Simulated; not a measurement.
BaO, CsCl type, relaxed with r2SCAN: 10 runs, each a construction of maximally localised Wannier functions. The symmetry is Pm-3m (No. 221, cubic); conventional cell a = 3.319 Å, 18.28 Å³ an atom. Ba has 8 O at 2.87 Å; O has 8 Ba at 2.87 Å. No spin polarisation. The prototype was imposed, so other structures may be more stable.

```xyz
2
Lattice="3.3189 0.0000 0.0000 0.0000 3.3189 0.0000 0.0000 0.0000 3.3189" Properties=species:S:1:pos:R:3 pbc="T T T"
Ba    0.0000    0.0000    0.0000
O     1.6595    1.6595    1.6595
```

Windows count from the top of the filled bands; a dash means that no such window was set (without an outer window there is no disentanglement). Rows marked drawn have settings drawn at random (some not listed).

```
functional  SCF mesh  trial orbitals  functions   mesh    window (eV)  frozen (eV)  settings  Ω total (Å²)  Ω invariant (Å²)  largest spread (Å²)  least projectability  interpolation miss of the model's filled bands (eV, to the nearest computed level)
       PBE     6×6×6        O s, O p          4  6×6×6              –            –    chosen          6.22              5.91                 1.56                  0.65                                                                               0.015
       PBE     6×6×6             O p          3  6×6×6              –            –    chosen          5.12              5.11                 1.71                  0.84                                                                               0.016
    r2SCAN     6×6×6        O s, O p          4  6×6×6              –            –    chosen          5.76              5.44                 1.44                  0.70                                                                               0.013
    r2SCAN     6×6×6             O p          3  6×6×6              –            –    chosen          4.87              4.86                 1.62                  0.85                                                                               0.014
     HSE06     6×6×6        O s, O p          4  6×6×6              –            –    chosen          5.69              5.37                 1.42                  0.71                                                                                   –
     HSE06     6×6×6             O p          3  6×6×6              –            –    chosen          4.84              4.84                 1.61                  0.86                                                                                   –
       PBE     6×6×6             O p          3  6×6×6  -16.5 to +9.3            –     drawn          2.39              2.39                 0.80                  0.95                                                                               1.557
       PBE     6×6×6        O s, O p          4  5×5×5              –            –     drawn          6.07              5.75                 1.52                  0.68                                                                               0.058
```

Task: Estimate from these rows what the further settings give.

| functional | SCF mesh | trial orbitals | functions | mesh | window (eV) | frozen (eV) | settings |
| --- | --- | --- | --- | --- | --- | --- | --- |
| PBE | 6×6×6 | O s, O p | 4 | 4×4×4 | – | – | chosen |
| PBE | 6×6×6 | O s, O p | 4 | 8×8×8 | – | – | chosen |

Result:

| functional | SCF mesh | trial orbitals | functions | mesh | window (eV) | frozen (eV) | settings | Ω total (Å²) | Ω invariant (Å²) | largest spread (Å²) | least projectability | interpolation miss of the model's filled bands (eV, to the nearest computed level) |
| --- | --- | --- | --- | --- | --- | --- | --- | --- | --- | --- | --- | --- |
| PBE | 6×6×6 | O s, O p | 4 | 4×4×4 | – | – | chosen | 5.81 | 5.48 | 1.45 | 0.65 | 0.063 |
| PBE | 6×6×6 | O s, O p | 4 | 8×8×8 | – | – | chosen | 6.38 | 6.08 | 1.60 | 0.65 | 0.004 |

1 of the rows take their functions from a window without a frozen part or with a poor projection: such a subspace needn't follow the bands named, so its spread can't be set beside the others.

A dash in the last column means that the miss wasn't evaluated.

For O s, O p with PBE the spread goes 5.81 Å² (4×4×4), 6.22 Å² (6×6×6), 6.38 Å² (8×8×8): finite differences on a coarse mesh understate it.

The runs are scalar-relativistic, without spin-orbit coupling.

Run times: 10 timed runs behind this (inputs of 2 atoms) needed 0.86 to 84 s of wall time each (median 1.7 s), on 4 threads of Arm Neoverse V1. Launch command: `dft run input.yaml --threads 4 --pin off --max-ram 3686MiB --backend cpu --events-out ev --progress --plain --runs-dir out`. The hosts were shared, and the program was a development build.
